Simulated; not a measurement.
These are results of DFT PBE, scalar-relativistic, plane waves, PAW, and for the lanthanide a 4f-in-core norm-conserving potential, in the program, not measurements. All cells share a 690 eV cutoff and Γ-centred k meshes spaced about 0.3 Å⁻¹ or finer (0.25 for metals, 2π included). Collinear spin in cells that started with moments and kept them past the coarse steps, no spin elsewhere.

These are static total energies at zero pressure. All come from trial cells, and lower structures may exist.

Question: These unrelaxed guesses for Ho₄Ti are each relaxed within their symmetry. Order them by the energy at which they end, lowest first.
A.

```cif
data_structure
_symmetry_space_group_name_H-M 'Pm-3m'
_symmetry_Int_Tables_number 221
_cell_length_a 4.9623
_cell_length_b 4.9623
_cell_length_c 4.9623
_cell_angle_alpha 90.000
_cell_angle_beta 90.000
_cell_angle_gamma 90.000
_cell_volume 122.19
loop_
_atom_site_label
_atom_site_type_symbol
_atom_site_symmetry_multiplicity
_atom_site_Wyckoff_symbol
_atom_site_fract_x
_atom_site_fract_y
_atom_site_fract_z
_atom_site_occupancy
Ho1 Ho 3 d 0.50000 0.00000 0.00000 1
Ho2 Ho 1 b 0.50000 0.50000 0.50000 1
Ti1 Ti 1 a 0.00000 0.00000 0.00000 1
```

B.

```cif
data_structure
_symmetry_space_group_name_H-M 'I4/mmm'
_symmetry_Int_Tables_number 139
_cell_length_a 6.3276
_cell_length_b 6.3276
_cell_length_c 5.8012
_cell_angle_alpha 90.000
_cell_angle_beta 90.000
_cell_angle_gamma 90.000
_cell_volume 232.27
loop_
_atom_site_label
_atom_site_type_symbol
_atom_site_symmetry_multiplicity
_atom_site_Wyckoff_symbol
_atom_site_fract_x
_atom_site_fract_y
_atom_site_fract_z
_atom_site_occupancy
Ho1 Ho 8 j 0.29413 0.00000 0.50000 1
Ti1 Ti 2 a 0.00000 0.00000 0.00000 1
```

C.

```cif
data_structure
_symmetry_space_group_name_H-M 'I4/mmm'
_symmetry_Int_Tables_number 139
_cell_length_a 4.9813
_cell_length_b 4.9813
_cell_length_c 9.9138
_cell_angle_alpha 90.000
_cell_angle_beta 90.000
_cell_angle_gamma 90.000
_cell_volume 246.00
loop_
_atom_site_label
_atom_site_type_symbol
_atom_site_symmetry_multiplicity
_atom_site_Wyckoff_symbol
_atom_site_fract_x
_atom_site_fract_y
_atom_site_fract_z
_atom_site_occupancy
Ho1 Ho 4 c 0.00000 0.50000 0.00000 1
Ho2 Ho 4 e 0.00000 0.00000 0.22770 1
Ti1 Ti 2 a 0.00000 0.00000 0.00000 1
```

Answer: B (ends in I4/mmm, 0 meV/atom), C (ends in I4/mmm, 71 meV/atom), A (ends in Pm-3m, 171 meV/atom). Even the lowest end lies +0.31 eV/atom against the elements.

Another magnetic order may lie lower. Cells relaxed within their symmetry can be saddle points. Some types were kept out of the candidates beforehand, so the set may lack a known form.

The lanthanide is trivalent by construction, without f bands, f moments or other valences. The reference runs of the other elements, and any phases without the lanthanide, used 420 eV, which shifts energies against them by under 10 meV/atom. The lanthanide's reference is the lowest of its hcp, dhcp and fcc cells.

Cost: 6 of the runs behind this (PBE cell relaxation; inputs of 5 atoms) needed 23 s to 18 min of wall time each (median 3 min), on one thread of AMD EPYC 7R43 (Zen 3). Launch command: `dft run input.yaml --threads 1 --pin off --max-ram 2816MiB --backend cpu --events-out ev --progress --plain --runs-dir out`. The hosts were shared, and the program was a development build.
